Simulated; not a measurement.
**Field gradients at the nuclei in K₂PbS₂O₈**

The cell is a COD entry whose atoms were relaxed with PBE, the cell held.

Space group R-3m:H (No. 166); a = 5.4764, c = 20.6012 Å, γ = 120.00°.

| site | Wyckoff | site symmetry | x | y | z |
| --- | --- | --- | --- | --- | --- |
| K | 6c | 3m | 0.0000 | 0.0000 | 0.7985 |
| Pb | 3a | -3m | 0.0000 | 0.0000 | 0.0000 |
| S | 6c | 3m | 0.0000 | 0.0000 | 0.5971 |
| O6 | 6c | 3m | 0.0000 | 0.0000 | 0.6692 |
| O8 | 18h | .m | 0.1487 | 0.8513 | 0.5722 |

One atom of each set is listed; the run and its k-mesh use a cell of 13 atoms with edges of 7.56, 7.56, 7.56 Å.

Level of theory: DFT, r2SCAN, plane waves and PAW, scalar-relativistic, 500 eV cutoff, Γ-centred 5×5×5 k-points, Fermi–Dirac smearing 0.02 eV.

Conventions: |V_zz| ≥ |V_yy| ≥ |V_xx|, η = (V_xx − V_yy)/V_zz, C_Q = eQV_zz/h.

K-39: I = 3/2, Q = 60.30 mb; S-33: I = 3/2, Q = -69.40 mb; 17O: I = 5/2, Q = -25.58 mb. Quadrupole moments are those of Pyykkö's year-2017 table.

```json
{"site": "K", "atoms": "2", "first shell": "10 O at 2.66–2.85 Å", "V_zz (10²¹ V/m²)": "-0.47", "η": "0.00", "C_Q (MHz)": "-0.692"}
{"site": "Pb", "atoms": "1", "first shell": "6 O at 2.62 Å", "V_zz (10²¹ V/m²)": "-16.50", "η": "0.00", "C_Q (MHz)": "–"}
{"site": "S", "atoms": "2", "first shell": "4 O at 1.48–1.50 Å", "V_zz (10²¹ V/m²)": "-0.69", "η": "0.00", "C_Q (MHz)": "1.15"}
{"site": "O6", "atoms": "2", "first shell": "1 S at 1.48 Å; also 1 K at 2.66 Å, 3 Pb at 3.16 Å", "V_zz (10²¹ V/m²)": "13.49", "η": "0.00", "C_Q (MHz)": "-8.34"}
{"site": "O8", "atoms": "6", "first shell": "1 S at 1.50 Å; also 1 Pb at 2.62 Å, 3 K at 2.82–2.85 Å", "V_zz (10²¹ V/m²)": "13.74", "η": "0.09", "C_Q (MHz)": "-8.50"}
```

An axis of threefold or higher order runs through K, Pb, S and O6, so V_zz lies along it and η is zero. At O8 V_zz points along its bond to S (within 3°).

Pb has no stable isotope with a ground-state quadrupole moment in the table, so no C_Q is given.

The largest force is 0.7 eV/Å, so the atoms aren't at the calculated equilibrium and relaxing them would move these values. Spin–orbit coupling is left out, which by the program's warning shifts gradients at and beside Pb by some per cent, and by up to a factor of two. The database positions were far from equilibrium, so the relaxed structure may not be the compound's real one.

Timing: the run behind this (13 atoms in its input) took 43 s on one thread of Arm Neoverse V2. The command was `dft run input.yaml --threads 1 --pin off --max-ram 2560MiB --backend cpu --events-out ev --progress --plain --runs-dir out`. The host was shared, and the program was a development build.
